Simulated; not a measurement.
Level of theory: DFT PBE, scalar-relativistic, plane waves, PAW. Settings: cutoff 420 eV, Γ-centred meshes spaced at most about 0.3 Å⁻¹, and about 0.25 Å⁻¹ or finer for metals (2π included), Gaussian smearing. Spin is collinear.

Each guess is relaxed in cell and atoms at zero pressure, on a coarse mesh first where it starts far from rest and then on a converged one. The steps can't lower the symmetry of the start, but it can rise. Energies are static (0 K, no zero-point motion).

Two unrelaxed guesses for Co5Ru:

A. (collinear spin from parallel moments)

```xyz
6
Lattice="4.3472 0.0000 0.0000 -2.1736 3.7648 0.0000 0.0000 0.0000 4.0133" Properties=species:S:1:pos:R:3 pbc="T T T"
Co    2.1736    1.2549    0.0000
Co    0.0000    2.5099    0.0000
Co   -0.7245    1.2549    2.0066
Co    1.4491    2.5099    2.0066
Co    1.4491    0.0000    2.0066
Ru    0.0000    0.0000    0.0000
```

B. (collinear spin from parallel moments)

```xyz
6
Lattice="2.4923 0.0000 0.0000 -1.2462 2.1584 0.0000 0.0000 0.0000 12.2099" Properties=species:S:1:pos:R:3 pbc="T T T"
Co    0.0000    1.4390   10.1749
Co    1.2462    0.7195    8.1400
Co    0.0000    0.0000    6.1050
Co    0.0000    1.4390    4.0699
Co    1.2462    0.7195    2.0350
Ru    0.0000    0.0000    0.0000
```

**Question.** Where do they end, and which end is lower?

**Answer.** A ends lower, by 15 meV/atom. A: P-62m at 10.9 Å³/atom → P-62m at 11.4 Å³/atom; B: P-3m1 at 10.9 Å³/atom → P-3m1 at 11.5 Å³/atom. Counting all near atoms (those within 1.25 times the shortest distance at each site), the end of A and the end of B both have Co 12, Ru 12. End of A. Conventional cell: a = 4.384 Å, c = 4.092 Å. Co on a site of symmetry -6 has 9 Co at 2.50–2.53 Å and 3 Ru at 2.53 Å; Co on a site of symmetry m2m has 10 Co at 2.50–2.59 Å and 2 Ru at 2.54 Å; around Ru lie 12 Co at 2.53–2.54 Å. End of B. Conventional cell: a = 2.550 Å, c = 12.277 Å. Around Co on a site of symmetry 3m lie 9 Co at 2.48–2.55 Å and 3 Ru at 2.60 Å; Co on a second site of symmetry 3m has 12 Co at 2.48–2.55 Å; Ru is surrounded by 6 Ru at 2.55 Å and 6 Co at 2.60 Å; 1 more site not described.

Ends held by symmetry can be saddle points. Even the lowest of the cells shown lies +0.10 eV/atom against the elements. For metals, differences of a few meV/atom aren't resolved. The magnetic state reached may not be the lowest. Some structure types and database cells were kept out of the candidates from the start, so a known form may be missing.
